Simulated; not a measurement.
Here are 2 structures of MgBr2, each relaxed with r2SCAN. Simulated, non-magnetic, generated structures, which need not be known phases.

1T monolayer:
```yaml
crystal:
  lattice:
    - [3.85137, 0.00000, 0.00000]
    - [-1.92568, 3.33538, 0.00000]
    - [0.00000, 0.00000, 29.87882]
  atoms:
    - { symbol: Mg, position: [0.00000, 0.00000, 0.30122] }
    - { symbol: Br, position: [0.33333, 0.66667, 0.35131] }
    - { symbol: Br, position: [0.66667, 0.33333, 0.25112] }
```
The sheet repeats along a and b alone.

2H monolayer:
```xyz
3
Lattice="3.7466 0.0000 0.0000 -1.8733 3.2447 0.0000 0.0000 0.0000 30.3318" Properties=species:S:1:pos:R:3 pbc="T T F"
Mg    0.0000    2.1631    9.0000
Br    1.8733    1.0816   10.6626
Br    1.8733    1.0816    7.3374
```
Two periodic directions, a and b.

Problem. Which is lowest in energy with r2SCAN, and by how much?

Solution. Among these cells the lowest with r2SCAN is 1T monolayer, 188 meV an atom below the next, 2H monolayer. Other structures, not computed here, could lie lower.

Problem. Does the order change among the functionals that relaxed these cells?

Solution. Not for the lowest cell. PBEsol, LDA, PBE agree on the lowest cell. PBEsol: 1T monolayer 0, 2H monolayer 164 meV an atom. LDA: 1T monolayer 0, 2H monolayer 166 meV an atom.

Problem. What gaps does HSE06 give on these cells?

Solution. 1T monolayer: 6.07 d (Γ); 2H monolayer: 4.94 d (Γ) (eV; d direct, i indirect).

Problem. What gaps does PBE give on these cells?

Solution. 1T monolayer: 4.86 d (Γ); 2H monolayer: 3.82 d (Γ) (eV; d direct, i indirect).

Spin-orbit coupling is left out.

The meshes of the hybrids are coarse, so their gaps aren't converged to the digits shown.

Run times: 16 timed runs behind this (inputs of 3 atoms) needed 4.2 to 66 s of wall time each (median 14 s), on 2 threads of AMD EPYC 7R13 (Zen 3), plus one NVIDIA H100 GPU for 12 of the runs. Of these: PBE band structure (2 runs), 5.6 to 7.7 s each on 2 threads; HSE06 single point (2 runs), 17 to 66 s each on one NVIDIA H100 GPU, with 2 threads. This isn't a like-for-like benchmark. The hosts were shared, so the times are rough. The program was a development build.
